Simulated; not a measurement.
# Calculated with an electronic-structure code: HfGeTe, single run

Run with:

```bash
dft run input.yaml --threads 1 --pin off --max-ram 2560MiB --backend cpu --events-out ev --progress --plain --runs-dir out
```

input.yaml:

```yaml
crystal:
  lattice:
    - [3.747523, 0.0, 0.0]
    - [0.0, 3.747523, 0.0]
    - [0.0, 0.0, 9.935532]
  atoms:
    - { symbol: Hf, position: [0.0, 0.5, 0.217] }
    - { symbol: Hf, position: [0.5, 0.0, 0.783] }
    - { symbol: Ge, position: [0.0, 0.0, 0.0] }
    - { symbol: Ge, position: [0.5, 0.5, 0.0] }
    - { symbol: Te, position: [0.0, 0.5, 0.645] }
    - { symbol: Te, position: [0.5, 0.0, 0.355] }
  symmetry: { tolerance: 0.0003 }
kpoints:
  mp_grid: { grid: [5, 5, 2], shift: [0, 0, 0] }
magnetization:
  spin_polarized: false
scf:
  occupations: { method: gaussian, width: 0.0168 }
  max_iter: 100
hamiltonian:
  pseudopotentials: { kind: paw }
  xc: pbe
basis:
  ECUTWFC: 420
output:
  forces: true
  stress: true
  eigenvalues: true
```

Origin of the cell: a known structure type with other elements, at an estimated volume, so it need not be a known compound.

Output:

```
Error: YAML parse error: error: line 25 column 3: unknown field `ECUTWFC`, expected one of ecutwfc, ecutrho_ratio, smooth_cutoff_half_width, xc_grid, low_memory, fft_grid_basis, precision, gaussian, splines
  --> <input>:25:3
   |
23 |   xc: pbe
24 | basis:
25 |   ECUTWFC: 420
   |   ^ unknown field `ECUTWFC`, expected one of ecutwfc, ecutrho_ratio, smooth_cutoff_half_width, xc_grid, low_memory, fft_grid_basis, precision, gaussian, splines
26 | output:
27 |   forces: true
   |
```

Problem. Why did it fail?

Solution. It holds a misspelt key: `basis.ecutwfc` typed as ECUTWFC. The input was rejected before any iteration.

Cost: the run behind this (6 atoms in its input) lasted 0.04 s of wall time on one thread of Intel Xeon Platinum 8175M (Skylake/Cascade Lake). The host was shared with other jobs. The program was a development build.
